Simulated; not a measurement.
Theory: DFT PBE, scalar-relativistic, plane waves, PAW. Cutoff 420 eV, Γ-centred meshes of about 0.25 Å⁻¹ or finer for metals and 0.3 Å⁻¹ for insulators (2π included), Gaussian smearing. No spin polarisation.

Temperature and zero-point effects are left out.

Two relaxed structures of Zn2CdSe3:

A.

```
Zn Cd Se
1.0
    -2.07235    2.07235    8.89860
     2.07235   -2.07235    8.89860
     2.07235    2.07235   -8.89860
Zn Cd Se
2 1 3
Direct
  0.67152 0.67152 0.00000
  0.32848 0.32848 0.00000
  0.00000 0.00000 0.00000
  0.75000 0.25000 0.50000
  0.09361 0.59361 0.50000
  0.40639 0.90639 0.50000
```

B.

```
Zn Cd Se
1.0
    -2.07245    6.24067    2.95097
     2.07245   -6.24067    2.95097
     2.07245    6.24067   -2.95097
Zn Cd Se
2 1 3
Direct
  0.66936 0.99989 0.66947
  0.33042 0.99989 0.33053
  0.99759 0.99759 0.00000
  0.56107 0.73640 0.82466
  0.91174 0.73640 0.17534
  0.27982 0.77982 0.50000
```

Question: Which form is favoured at zero pressure, and by what margin per atom?

Answer: B is lower, by 4 meV/atom. A has Zn and Cd ordered on zinc blende sites, space group I-4m2 (No. 119), 25.5 Å³/atom and a gap of 0.82 eV on its mesh; B has Zn and Cd ordered on zinc blende sites, space group Imm2 (No. 44), 25.4 Å³/atom and a gap of 0.83 eV. In A, Zn has 4 Se at 2.49–2.50 Å; Cd is surrounded by 4 Se at 2.66 Å; Se on a site of symmetry -4m2 has 4 Zn at 2.50 Å; 1 more site not described. In B, around Zn lie 4 Se at 2.48–2.50 Å; Cd is surrounded by 4 Se at 2.66–2.68 Å; Se on a site of symmetry m has 3 Zn at 2.48–2.50 Å and 1 Cd at 2.68 Å; 1 more site not described. Both come from trial cells of a structure search.

Kohn–Sham gaps at this level usually fall short of measured ones. Cells relaxed within their symmetry can be saddle points.

Cost: of two of the runs behind this (PBE cell relaxation; inputs of 6 atoms), the shorter took 9.2 min of wall time and the longer 11 min, on one thread of Intel Xeon at 2.5 GHz (Skylake/Cascade Lake). Launch command: `dft run input.yaml --threads 1 --pin off --max-ram 2560MiB --backend cpu --events-out ev --progress --plain --runs-dir out`. The hosts were shared, so the times are rough. The program was a development build.
